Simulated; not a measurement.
## Forms of Zr2F: one energy to predict

Computed with an electronic-structure code, DFT PBE, scalar-relativistic, plane waves, PAW. All cells share a 420 eV cutoff and Γ-centred k meshes spaced about 0.3 Å⁻¹ or finer (0.25 for metals, 2π included). No spin polarisation.

All energies are static (0 K, no zero-point motion). Rows are sorted by volume; energies count from the lowest form computed. Coordination counts F atoms around Zr (those within 1.25 times the shortest such distance or 1.15 times the sum of covalent radii, 1.27 where that leaves under three). The table shows 5 of 6 forms computed.

```
row                              form    source  atoms  coordination  V (Å³/atom)  gap on mesh (eV)  ΔE (meV/atom)
  1                          I4_1/amd  invented      6          Zr 3         17.2                 0            158
  2  anti-cadmium chloride type, R-3m  invented      3          Zr 3         17.6                 0            151
  3   anti-cadmium iodide type, P-3m1  invented      3          Zr 3         17.6                 0              ?
  4               cuprite type, Pn-3m  invented      6          Zr 2         19.7                 0            206
  5                            I4/mmm  invented      3          Zr 1         21.6                 0              0
```

The cell of row 3:

```yaml
crystal:
  lattice:
    - [3.35159, 0.00000, 0.00000]
    - [-1.67579, 2.90256, 0.00000]
    - [0.00000, 0.00000, 5.44182]
  atoms:
    - { symbol: Zr, position: [0.66667, 0.33333, 0.72463] }
    - { symbol: Zr, position: [0.33333, 0.66667, 0.27537] }
    - { symbol: F, position: [0.00000, 0.00000, 0.00000] }
```

**Question.** How far above the lowest form does the open row lie?

**Answer.** 171 meV/atom, which puts it above row 1 and below row 4. Counting F atoms around Zr, row 3 has Zr 3 and the lowest form (row 5) has Zr 1.

An observed structure of this formula, if there is one, may be missing.

For metals, differences of a few meV/atom aren't resolved. In I4/mmm, R-3m, P-3m1 an odd number of electrons in the primitive cell allows no gap without spin; a larger cell or a magnetic state could open one. Cells relaxed within their symmetry can be saddle points. Some candidate types were left out of the draw beforehand, so a known form may be missing.

The I4/mmm form lies well below the rest, although it has the largest volume and the fewest F neighbours around Zr. Neither property sets the order by itself: the cuprite type is also open, with Zr 2, yet it is highest at 206 meV/atom, above all three forms with Zr 3.

With so little fluorine, most of the Zr valence electrons remain in d-derived metallic states, so a good structure must keep strong Zr–Zr bonding while giving F short, polar bonds. I4/mmm probably reconciles the two best, whereas the cuprite framework likely gives up too much metal–metal bonding. In the anti-cadmium iodide type, F sits in octahedral holes of a Zr host, with Zr–F contacts long for a zirconium fluoride, which suggests a poor fit for so small an anion. Its chloride-type counterpart differs mainly in layer stacking, hence the much smaller gap between those two.

The ranking doesn't show that any form would survive disproportionation into Zr metal and ZrF4.

Timing: 13 of the runs behind this (1 unconverged or failed) lasted 35 s to 20 min of wall time each (median 2.3 min), on 1 to 3 threads of Intel Xeon at 2.5 GHz (Skylake/Cascade Lake). Among them: PBE cell relaxation (11 runs, 3 to 12 atoms), 35 s to 20 min each on one thread; PBE phonon run, 12 min on 3 threads. Launch command of the longest: `dft run input.yaml --threads 1 --pin off --max-ram 2560MiB --backend cpu --events-out ev --progress --plain --runs-dir out`. This isn't a like-for-like benchmark. The machines were shared, so the times are rough. The program was a development build.
